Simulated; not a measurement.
**¹⁰¹Ru nuclear quadrupole resonance in Sn7Ru3**

Cell: a structure deposited in the COD, its atoms then relaxed with PBE in this cell.

```yaml
crystal:
  lattice:
    - [-4.67660, 4.67660, 4.67660]
    - [4.67660, -4.67660, 4.67660]
    - [4.67660, 4.67660, -4.67660]
  atoms:
    - { symbol: Sn, position: [0.50000, 0.75000, 0.25000] }
    - { symbol: Sn, position: [0.75000, 0.50000, 0.25000] }
    - { symbol: Sn, position: [0.50000, 0.25000, 0.75000] }
    - { symbol: Sn, position: [0.25000, 0.50000, 0.75000] }
    - { symbol: Sn, position: [0.25000, 0.75000, 0.50000] }
    - { symbol: Sn, position: [0.75000, 0.25000, 0.50000] }
    - { symbol: Sn, position: [0.32254, 0.32254, 0.32254] }
    - { symbol: Sn, position: [0.32254, 0.00000, 0.00000] }
    - { symbol: Sn, position: [0.00000, 0.00000, 0.67746] }
    - { symbol: Sn, position: [0.00000, 0.32254, 0.00000] }
    - { symbol: Sn, position: [0.67746, 0.00000, 0.00000] }
    - { symbol: Sn, position: [0.67746, 0.67746, 0.67746] }
    - { symbol: Sn, position: [0.00000, 0.67746, 0.00000] }
    - { symbol: Sn, position: [0.00000, 0.00000, 0.32254] }
    - { symbol: Ru, position: [0.00000, 0.34509, 0.34509] }
    - { symbol: Ru, position: [0.34509, 0.00000, 0.34509] }
    - { symbol: Ru, position: [0.00000, 0.65491, 0.65491] }
    - { symbol: Ru, position: [0.65491, 0.00000, 0.65491] }
    - { symbol: Ru, position: [0.34509, 0.34509, 0.00000] }
    - { symbol: Ru, position: [0.65491, 0.65491, 0.00000] }
```

Atom numbers follow the list; atoms alike are taken as one site, whose name carries the number of the first.

All values are calculated (DFT, r2SCAN, plane waves and PAW, scalar-relativistic, 500 eV cutoff, Γ-centred 5×5×5 k-points, Fermi–Dirac smearing 0.05 eV), not measured.

¹⁰¹Ru: I = 5/2, Q = 457.0 mb (year-2017 value). Static lattice, zero field.

(1) At which frequencies do the ¹⁰¹Ru NQR lines lie?

(2) And for ⁹⁹Ru (I = 5/2, Q = 79.00 mb) on Ru?

Results:

(1) For I = 5/2 and η = 0 the lines are 3|C_Q|/20 and twice that; η pulls their ratio below 2.

```tsv
site	atoms	V_zz (10²¹ V/m²)	C_Q (MHz)	η	line frequencies (MHz)
Ru	15, 16, 17, 18, 19, 20	-6.52	-72.1	0.00	10.8, 21.6
```

(2) C_Q scales with Q to -12.5 MHz, with lines at 1.87, 3.74 MHz.

An axis of threefold or higher order runs through Ru, so V_zz lies along it and η is zero.

With no gap above 0.1 eV, as in a metal, the gradients can converge slowly in k. Without spin–orbit coupling (the program notes it for Ru and Sn) the gradients can shift by some per cent, and by up to a factor of two, as the program warns. With these PAW files V_zz is typically within 2 to 3 % of all-electron values, but misses above 10 % occur on Ru.

The run took 2.8 min of wall time (2.8 min of CPU time) and 1.9 GiB at its peak, on 1 thread of Arm Neoverse V1 (aarch64; 8 cores open to the job, memory cap 3.0 GiB, no GPU), a shared host with a load of 0.4 a core.
